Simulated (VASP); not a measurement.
# BeH2 (Im-3m) in VASP: notebook, part 2 of 2

VASP 6.6.1. Earlier steps stand in the parts before.

## Step 3: Single point, PBE

Contents of INCAR:

```
SYSTEM = BeH2
PREC     = Accurate       ! precision mode
ENCUT    = 520            ! plane-wave cutoff, eV
EDIFF    = 1E-6           ! SCF threshold, eV
ISMEAR   = 0              ! smearing method
SIGMA    = 0.02           ! smearing width, eV
LREAL    = Auto         
LASPH    = .TRUE.         ! aspherical terms in the spheres
NELM     = 80             ! most SCF steps
ALGO     = Fast           ! electronic algorithm
ISIF     = 2              ! what is computed and relaxed
LWAVE    = .FALSE.        ! write WAVECAR
LCHARG   = .FALSE.        ! write CHGCAR
GGA      = PE             ! functional
NBANDS   = 27             ! bands
```

Contents of KPOINTS:

```
regular mesh
0
G
  4 4 4
  0 0 0
```

Contents of POSCAR:

```
BeH2
1.0
   -3.8584510102      3.8584510102      3.8584510102
    3.8584510102     -3.8584510102      3.8584510102
    3.8584510102      3.8584510102     -3.8584510102
Be H
6 12
Direct
    0.5000000000      0.7500000000      0.2500000000
    0.7500000000      0.2500000000      0.5000000000
    0.7500000000      0.5000000000      0.2500000000
    0.5000000000      0.2500000000      0.7500000000
    0.2500000000      0.7500000000      0.5000000000
    0.2500000000      0.5000000000      0.7500000000
    0.6587432623      0.0000000000      0.3412567377
    0.6587432623      0.6587432623      0.3174865246
    0.3412567377      0.6825134754      0.3412567377
    0.3412567377      0.6587432623      0.0000000000
    0.6825134754      0.3412567377      0.3412567377
    0.6587432623      0.3174865246      0.6587432623
    0.0000000000      0.3412567377      0.6587432623
    0.6587432623      0.3412567377      0.0000000000
    0.0000000000      0.6587432623      0.3412567377
    0.3412567377      0.0000000000      0.6587432623
    0.3412567377      0.3412567377      0.6825134754
    0.3174865246      0.6587432623      0.6587432623
```

Potentials or basis: VASP PAW PBE potentials, release 64 (Be, H).

Started as:

```sh
$ cat potpaw_PBE.64/Be/POTCAR potpaw_PBE.64/H/POTCAR > POTCAR
$ mpirun -np 1 vasp_std > vasp.out
```

OUTCAR:

```text
SYSTEM = BeH2
   PREC = Accurate
   ENCUT = 520
   EDIFF = 1E-6
   ISMEAR = 0
   LREAL = Auto
   LASPH = .TRUE.
   NELM = 80
   ISIF = 2
   GGA = PE

 ion  position               nearest neighbor table
   1  0.500  0.750  0.250-   7 1.41   8 1.41   9 1.41  10 1.41
   2  0.750  0.250  0.500-  11 1.41  12 1.41   7 1.41  13 1.41
   3  0.750  0.500  0.250-   8 1.41  11 1.41  14 1.41  15 1.41
   4  0.500  0.250  0.750-  12 1.41  14 1.41  16 1.41  17 1.41
   5  0.250  0.750  0.500-   9 1.41  18 1.41  16 1.41  15 1.41
   6  0.250  0.500  0.750-  10 1.41  13 1.41  17 1.41  18 1.41
   7  0.659  0.000  0.341-   1 1.41   2 1.41
   8  0.659  0.659  0.317-   1 1.41   3 1.41
   9  0.341  0.683  0.341-   5 1.41   1 1.41
  10  0.341  0.659  0.000-   1 1.41   6 1.41
  11  0.683  0.341  0.341-   2 1.41   3 1.41
  12  0.659  0.317  0.659-   2 1.41   4 1.41
  13  0.000  0.341  0.659-   2 1.41   6 1.41
  14  0.659  0.341  0.000-   3 1.41   4 1.41
  15  0.000  0.659  0.341-   3 1.41   5 1.41
  16  0.341  0.000  0.659-   4 1.41   5 1.41
  17  0.341  0.341  0.683-   4 1.41   6 1.41
  18  0.317  0.659  0.659-   5 1.41   6 1.41

  LATTYP: Found a body centered cubic cell.
 ALAT       =     7.7169020204

  Lattice vectors:

 A1 = (  -3.8584510102,   3.8584510102,   3.8584510102)
 A2 = (   3.8584510102,  -3.8584510102,   3.8584510102)
 A3 = (   3.8584510102,   3.8584510102,  -3.8584510102)

Analysis of symmetry for initial positions (statically):
=====================================================================
 Subroutine PRICEL returns:
 Original cell was already a primitive cell.

 Routine SETGRP: Setting up the symmetry group for a
 body centered cubic supercell.

 Subroutine GETGRP returns: Found 48 space group operations
 (whereof 48 operations were pure point group operations)
 out of a pool of 48 trial point group operations.

The static configuration has the point symmetry O_h .

Analysis of symmetry for dynamics (positions and initial velocities):
=====================================================================
 Subroutine PRICEL returns:
 Original cell was already a primitive cell.

 Routine SETGRP: Setting up the symmetry group for a
 body centered cubic supercell.

 Subroutine GETGRP returns: Found 48 space group operations
 (whereof 48 operations were pure point group operations)
 out of a pool of 48 trial point group operations.

The dynamic configuration has the point symmetry O_h .

 Subroutine INISYM returns: Found 48 space group operations
 (whereof 48 operations are pure point group operations),
 and found     1 'primitive' translations

----------------------------------------------------------------------------------------

                                     Primitive cell

  volume of cell :     229.7730

  direct lattice vectors                    reciprocal lattice vectors
    -3.858451010  3.858451010  3.858451010     0.000000000  0.129585681  0.129585681
     3.858451010 -3.858451010  3.858451010     0.129585681  0.000000000  0.129585681
     3.858451010  3.858451010 -3.858451010     0.129585681  0.129585681  0.000000000

  length of vectors
     6.683033188  6.683033188  6.683033188     0.183261827  0.183261827  0.183261827

  position of ions in fractional coordinates (direct lattice)
[... 75 lines left out ...]
  0.500000  0.500000  0.500000      1.000000
   k-points           NKPTS =      8   k-points in BZ     NKDIM =      8   number of bands    NBANDS=     27
   number of dos      NEDOS =    301   number of ions     NIONS =     18
   total plane-waves  NPLWV = 125000
   dimension x,y,z NGX =    50 NGY =   50 NGZ =   50
   dimension x,y,z NGXF=   100 NGYF=  100 NGZF=  100
   ions per type =               6  12
   NGX,Y,Z   is equivalent  to a cutoff of  12.44, 12.44, 12.44 a.u.
   NGXF,Y,Z  is equivalent  to a cutoff of  24.88, 24.88, 24.88 a.u.
 SYSTEM =  BeH2
   PREC   = accura    normal or accurate (medium, high low for compatibility)
   ISTART =      0    job   : 0-new  1-cont  2-samecut
   ICHARG =      2    charge: 1-file 2-atom 10-const
   ISPIN  =      1    spin polarized calculation?
   LNONCOLLINEAR =      F non collinear calculations
   LSORBIT =      F    spin-orbit coupling
   LASPH  =      T    aspherical Exc in radial PAW
   ENCUT  =  520.0 eV  38.22 Ry    6.18 a.u.  12.43 12.43 12.43*2*pi/ulx,y,z
   NELM   =     80;   NELMIN=  2; NELMDL= -5     # of ELM steps
   EDIFF  = 0.1E-05   stopping-criterion for ELM
   LREAL  =      T    real-space projection
   EDIFFG = 0.1E-04   stopping-criterion for IOM
   NSW    =      0    number of steps for IOM
   IBRION =     -1    ionic relax: 0-MD 1-quasi-New 2-CG
   NFREE  =      0    steps in history (QN), initial steepest desc. (CG)
   ISIF   =      2    stress and relaxation
   ISYM   =      2    0-nonsym 1-usesym 2-fastsym
   POTIM  = 0.5000    time-step for ionic-motion
   TEBEG  =    0.0;   TEEND  =   0.0 temperature during run
   PSTRESS=    0.0 pullay stress
   NELECT =      24.0000    total number of electrons
   NUPDOWN=      -1.0000    fix difference up-down
   EMIN   =  10.00;   EMAX   =-10.00  energy-range for DOS
   EFERMI =   0.00;   METHOD = LEGACY
   ISMEAR =     0;   SIGMA  =   0.02  broadening in eV -4-tet -1-fermi 0-gaus
   EFERMI_NEDOS =   21; number of points for ismear=-14 and -15
   IALGO  =     68    algorithm
   IMIX   =      4    mixing-type and parameters
     AMIX     =   0.40;   BMIX     =  1.00
     AMIX_MAG =   1.60;   BMIX_MAG =  1.00
  volume/ion in A,a.u.               =      12.77        86.14
  Fermi-wavevector in a.u.,A,eV,Ry     =   0.770984  1.456949  8.087534  0.594417
  Thomas-Fermi vector in A             =   1.872305
   LORBIT       =      0    0 simple, 1 ext, 2 COOP (PROOUT), +10 PAW based schemes
   GGA     = PE    functional components
   LHFCALC =     F    Hartree Fock is set to
   AEXX    =    0.0000 exact exchange contribution
   IVDW    =     0    specifies the selected vdW correction
   LEPSILON=     F    determine dielectric tensor
   LRPA    =     F    only Hartree local field effects (RPA)
 non-spin polarized calculation
 RMM-DIIS sequential band-by-band and
 Gauss-broadening in eV      SIGMA  =   0.02
  energy-cutoff  :      520.00
  volume of cell :      229.77
 maximum number of plane-waves:      6204
 NGX is ok and might be reduce to    50
   NGX = 25   NGY = 25   NGZ = 25

 number of electron      23.9999998 magnetization

 Free energy of the ion-electron system (eV)
  ---------------------------------------------------
  ext. energy  EPLUGINS =         0.00000000
  ---------------------------------------------------
  free energy    TOTEN  =       -63.43877737 eV

  energy without entropy =      -63.43877737  energy(sigma->0) =      -63.43877737

 E-fermi :  -4.2849     XC(G=0):  -5.9102

 val. band max:       -4.3824341730   @ k =   0.5000   0.5000   0.5000
 cond. band min:       1.4833656110   @ k =  -0.2500   0.2500   0.2500
 fundamental gap:      5.8657997840
 Fermi energy:        -4.2849495891

 k-point     1 :       0.0000    0.0000    0.0000
  band No.  band energies     occupation
      1      -9.5742      2.00000
      2      -7.3830      2.00000
      3      -7.3830      2.00000
      4      -7.3830      2.00000
      5      -6.4221      2.00000
      6      -6.4221      2.00000
[... 205 lines left out ...]
     23       4.9509      0.00000
     24       5.1868      0.00000
 [bands above 24 left out]

------------------------ aborting loop because EDIFF is reached ----------------------------------------

  FORCE on cell =-STRESS in cart. coord.  units (eV):
  Direction    XX          YY          ZZ          XY          YZ          ZX
  --------------------------------------------------------------------------------------
  -------------------------------------------------------------------------------------
  Total       -0.0045542     -0.0045542     -0.0045542      0.0000000     -0.0000000      0.0000000
  in kB       -0.0317561     -0.0317561     -0.0317561      0.0000000     -0.0000000      0.0000000
  external PRESSURE =      -0.0317561 kB  Pullay stress =       0.0000000 kB

 VOLUME and BASIS-vectors are now :
 -----------------------------------------------------------------------------
  energy-cutoff  :      520.00
  volume of cell :      229.77
      direct lattice vectors                 reciprocal lattice vectors
    -3.858451010  3.858451010  3.858451010     0.000000000  0.129585681  0.129585681
     3.858451010 -3.858451010  3.858451010     0.129585681  0.000000000  0.129585681
     3.858451010  3.858451010 -3.858451010     0.129585681  0.129585681  0.000000000

 POSITION                                       TOTAL-FORCE (eV/Angst)
 -----------------------------------------------------------------------------------
      1.92923     -0.00000      3.85845        -0.000000     -0.000000      0.000000
     -0.00000      3.85845      1.92923        -0.000000      0.000000      0.000000
     -0.00000      1.92923      3.85845        -0.000000      0.000000      0.000000
      1.92923      3.85845      0.00000        -0.000000      0.000000      0.000000
      3.85845     -0.00000      1.92923        -0.000000     -0.000000      0.000000
      3.85845      1.92923      0.00000        -0.000000     -0.000000      0.000000
[... 10 lines left out ...]
      2.63344      2.63344      0.00000        -0.003485     -0.003485      0.000000
      3.85845      1.22501      1.22501        -0.000000      0.003485      0.003485
 -----------------------------------------------------------------------------------
    total drift:                               -0.000000     -0.000000      0.000000

  FREE ENERGIE OF THE ION-ELECTRON SYSTEM (eV)
  ---------------------------------------------------
  free  energy   TOTEN  =       -63.4387773690 eV

  energy  without entropy=      -63.4387773690  energy(sigma->0) =      -63.43877737
```

It took 84 s on 1 thread of Intel Xeon Platinum 8488C (Sapphire Rapids), shared host; peak memory 0.34 GiB.

What came out:

```
Free energy            : -63.4388 eV
Pressure               : 0.0 GPa
Largest force          : 0.005 eV/Å
Band gap on the k mesh : 5.87 eV, indirect (least direct gap 5.99 eV)
```

Forces on the atoms (eV/Å):
```
Be   0.000  0.000  0.000
Be   0.000  0.000  0.000
Be   0.000  0.000  0.000
Be   0.000  0.000  0.000
Be   0.000  0.000  0.000
Be   0.000  0.000  0.000
H   -0.003  0.000  0.003
H    0.003  0.003  0.000
H   -0.003  0.000 -0.003
H    0.003 -0.003  0.000
H    0.000 -0.003 -0.003
H    0.003  0.000  0.003
H    0.000  0.003 -0.003
H   -0.003  0.003  0.000
H    0.000 -0.003  0.003
H    0.003  0.000 -0.003
H   -0.003 -0.003  0.000
H    0.000  0.003  0.003
```

A k mesh can miss the band edges. As with any semilocal functional, this PBE gap is likely too small.

## Step 4: Relaxation of cell and atoms, PBE

Contents of INCAR:

```
SYSTEM = BeH2
PREC = Accurate
ENCUT = 600
EDIFF = 1E-6
ISMEAR = 0
SIGMA = 0.02
LREAL = Auto
LASPH = .TRUE.
NELM = 60
ALGO = Normal
ISIF = 3
LWAVE = .FALSE.
LCHARG = .FALSE.
GGA = PE
IBRION = 2
NSW = 100
EDIFFG = -0.01
```

Contents of KPOINTS:

```
Automatic mesh
0
G
  4 4 4
  0 0 0
```

Contents of POSCAR:

```
BeH2
1.0
   -3.8568469111      3.8568469111      3.8568469111
    3.8568469111     -3.8568469111      3.8568469111
    3.8568469111      3.8568469111     -3.8568469111
Be H
6 12
Direct
    0.5000000000      0.7500000000      0.2500000000
    0.7500000000      0.2500000000      0.5000000000
    0.7500000000      0.5000000000      0.2500000000
    0.5000000000      0.2500000000      0.7500000000
    0.2500000000      0.7500000000      0.5000000000
    0.2500000000      0.5000000000      0.7500000000
    0.6588054067      0.0000000000      0.3411945933
    0.6588054067      0.6588054067      0.3176108134
    0.3411945933      0.6823891866      0.3411945933
    0.3411945933      0.6588054067      0.0000000000
    0.6823891866      0.3411945933      0.3411945933
    0.6588054067      0.3176108134      0.6588054067
    0.0000000000      0.3411945933      0.6588054067
    0.6588054067      0.3411945933      0.0000000000
    0.0000000000      0.6588054067      0.3411945933
    0.3411945933      0.0000000000      0.6588054067
    0.3411945933      0.3411945933      0.6823891866
    0.3176108134      0.6588054067      0.6588054067
```

Started as:

```sh
$ cat potpaw_PBE.64/Be/POTCAR potpaw_PBE.64/H/POTCAR > POTCAR
$ mpirun -np 1 vasp_std > vasp.out
```

Wall time 91 s (1 thread of Intel Xeon Platinum 8488C (Sapphire Rapids), shared host); peak memory 0.37 GiB.

The run converged. Its results:

```yaml
Free_energy: -63.4450 eV
Pressure_after_relaxing: 0.1 GPa
Largest_force_after_relaxing: 0.005 eV/Å
Band_gap_on_the_k_mesh: 5.86 eV, indirect (least direct gap 5.99 eV)
```

Forces in eV/Å, atoms in the order of the input:
```
Be   0.000  0.000  0.000
Be   0.000  0.000  0.000
Be   0.000  0.000  0.000
Be   0.000  0.000  0.000
Be   0.000  0.000  0.000
Be   0.000  0.000  0.000
H   -0.004  0.000  0.004
H    0.004  0.004  0.000
H   -0.004  0.000 -0.004
H    0.004 -0.004  0.000
H    0.000 -0.004 -0.004
H    0.004  0.000  0.004
H    0.000  0.004 -0.004
H   -0.004  0.004  0.000
H    0.000 -0.004  0.004
H    0.004  0.000 -0.004
H   -0.004 -0.004  0.000
H    0.000  0.004  0.004
```

Final structure:
```
Be H
1.0
    -3.85685    3.85685    3.85685
     3.85685   -3.85685    3.85685
     3.85685    3.85685   -3.85685
Be H
6 12
Direct
  0.50000 0.75000 0.25000
  0.75000 0.25000 0.50000
  0.75000 0.50000 0.25000
  0.50000 0.25000 0.75000
  0.25000 0.75000 0.50000
  0.25000 0.50000 0.75000
  0.65881 0.00000 0.34119
  0.65881 0.65881 0.31761
  0.34119 0.68239 0.34119
  0.34119 0.65881 0.00000
  0.68239 0.34119 0.34119
  0.65881 0.31761 0.65881
  0.00000 0.34119 0.65881
  0.65881 0.34119 0.00000
  0.00000 0.65881 0.34119
  0.34119 0.00000 0.65881
  0.34119 0.34119 0.68239
  0.31761 0.65881 0.65881
```

Levels at points of the mesh, in eV from the valence-band top:
```csv
k point,band 9,band 10,band 11,band 12,band 13,band 14,band 15,band 16
"(0.00, 0.00, 0.00)",-1.11,-0.42,-0.42,-0.42,6.99,6.99,6.99,7.44
"(0.50, 0.00, 0.00)",-0.82,-0.40,-0.29,-0.18,6.39,6.79,6.89,7.54
"(0.50, 0.50, 0.50)",-0.67,0.00,0.00,0.00,6.23,6.30,6.30,6.30
```

Caveat: the relaxation stopped at its first step, so nothing moved.
